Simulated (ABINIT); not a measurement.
Crystal: Cu3N.

```
Cu N
1.0
     3.82000    0.00000    0.00000
     0.00000    3.82000    0.00000
     0.00000    0.00000    3.82000
Cu N
3 1
Direct
  0.50000 0.00000 0.00000
  0.00000 0.50000 0.00000
  0.00000 0.00000 0.50000
  0.00000 0.00000 0.00000
```

The cell was built by a generator and needn't be a form met in nature.

```yaml
Program: ABINIT 10.8.3 (patched build)
Task: relaxation of cell and atoms
Functional: PBEsol
Potentials_or_basis: PseudoDojo NC SR PBEsol v0.4.1 standard
Cutoff: 1252 eV
k_mesh: 8 × 8 × 8
Occupations: fermi-dirac, width 0.05 eV
Spin: no spin polarisation
```

At the start: pressure -5.2 GPa; volume 13.94 Å³/atom.

Question: How do energy, volume and symmetry change on relaxing?

Answer: Over 4 steps the energy falls by 9.9 meV/atom and the volume is 13.35 Å³/atom (-4.2 %); space group Pm-3m (No. 221, to 0.05 Å).

The path:
| step | energy change (eV) | largest force (eV/Å) | pressure (GPa) | volume (Å³) |
| --- | --- | --- | --- | --- |
| 1 | 0.0000 | 0.0000 | -5.20 | 55.74 |
| 2 | -0.0237 | 0.0000 | -3.38 | 54.86 |
| 3 | -0.0394 | 0.0000 | 0.23 | 53.31 |
| 4 | -0.0395 | 0.0000 | -0.01 | 53.41 |

Final structure:
```xyz
4
Lattice="3.7659 0.0000 0.0000 0.0000 3.7659 0.0000 0.0000 0.0000 3.7659" Properties=species:S:1:pos:R:3 pbc="T T T"
Cu    1.8830    0.0000    0.0000
Cu    0.0000    1.8830    0.0000
Cu    0.0000    0.0000    1.8830
N     0.0000    0.0000    0.0000
```

Caveat: the run has no spin polarisation.

The PBEsol cell relaxation behind this (4 atoms in its input) took 32 min on one thread of Intel Xeon Platinum 8259CL (Skylake/Cascade Lake). Launch command: `abinit run.abi > log 2>&1`. The host was shared with other jobs.
